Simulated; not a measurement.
Computed with DFT PBE, scalar-relativistic, plane waves, PAW. All cells share a 420 eV cutoff and Γ-centred k meshes spaced at most about 0.3 Å⁻¹ (about 0.25 or finer for metals, 2π included). No spin polarisation.

Temperature and zero-point effects are left out.

Problem. Which of these relaxed structures of Ge2N is the lowest in energy?
A.

```cif
data_structure
_symmetry_space_group_name_H-M 'I4_1/amd:1'
_symmetry_Int_Tables_number 141
_cell_length_a 4.7915
_cell_length_b 4.7915
_cell_length_c 7.4945
_cell_angle_alpha 90.000
_cell_angle_beta 90.000
_cell_angle_gamma 90.000
_cell_volume 172.06
loop_
_atom_site_label
_atom_site_type_symbol
_atom_site_symmetry_multiplicity
_atom_site_Wyckoff_symbol
_atom_site_fract_x
_atom_site_fract_y
_atom_site_fract_z
_atom_site_occupancy
Ge1 Ge 8 e 0.00000 0.00000 0.27386 1
N1 N 4 a 0.00000 0.00000 0.00000 1
```

B.

```cif
data_structure
_symmetry_space_group_name_H-M 'I4/mmm'
_symmetry_Int_Tables_number 139
_cell_length_a 4.2171
_cell_length_b 4.2171
_cell_length_c 5.4034
_cell_angle_alpha 90.000
_cell_angle_beta 90.000
_cell_angle_gamma 90.000
_cell_volume 96.10
loop_
_atom_site_label
_atom_site_type_symbol
_atom_site_symmetry_multiplicity
_atom_site_Wyckoff_symbol
_atom_site_fract_x
_atom_site_fract_y
_atom_site_fract_z
_atom_site_occupancy
Ge1 Ge 4 c 0.50000 0.00000 0.00000 1
N1 N 2 b 0.00000 0.00000 0.50000 1
```

Solution. A. The other, B, lies 0.33 eV/atom higher. Forms: A I4_1/amd; B I4/mmm. Counting N atoms around Ge (those within 1.25 times the shortest such distance or 1.15 times the sum of covalent radii; a plus sign parts nearer from farther groups): A has Ge 1+2; B has Ge 2. Both come from invented guesses. The lowest form computed isn't among them: it has space group R3m (No. 160), 16.3 Å³/atom and lies 185 meV/atom below the best shown. Even the lowest of the cells shown lies +0.62 eV/atom against the elements.

In I4/mmm an odd number of electrons in the primitive cell allows no gap without spin; a larger cell or a magnetic state could open one. Cells relaxed within their symmetry can be saddle points. Some candidate types were left out of the draw beforehand, so a known form may be missing.
